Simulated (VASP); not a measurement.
In LuN (rock salt type) the Lu atom of the primitive cell, with all its periodic images, is moved by 0.06 Å along [111].

```
Lu N
1.0
     0.00000    2.38000    2.38000
     2.38000    0.00000    2.38000
     2.38000    2.38000    0.00000
Lu N
1 1
Direct
  0.00728 0.00728 0.00728
  0.50000 0.50000 0.50000
```

Method: PBE, plane waves, standard recommended PAW potentials, 4f in the valence (VASP).

Cutoff 1300 eV; orbitals from an earlier step on the same cell; potentials Lu N; PREC = Normal; k-mesh 4×4×4 Γ-centred; Fermi–Dirac smearing of 0.05 eV; no spin polarisation; no spin–orbit coupling.

Task: What force results?

Result: The force on it along the displacement is -0.0338 eV/Å, a force constant of 0.56 eV/Å². On a mesh this coarse the force constant of so soft a mode can lie far from its converged value, in sign too.

```tsv
atom	Fx (eV/Å)	Fy (eV/Å)	Fz (eV/Å)
Lu1	-0.0195	-0.0195	-0.0195
N2	0.0195	0.0195	0.0195
```

The k-mesh is coarse, so these values belong to this mesh and can lie far from the converged ones.

The VASP run behind this (2 atoms in its input) took 34 s on one MPI rank (processor not recorded). Launch command: `vasp_std`. The host was shared with other jobs, which can slow a run.
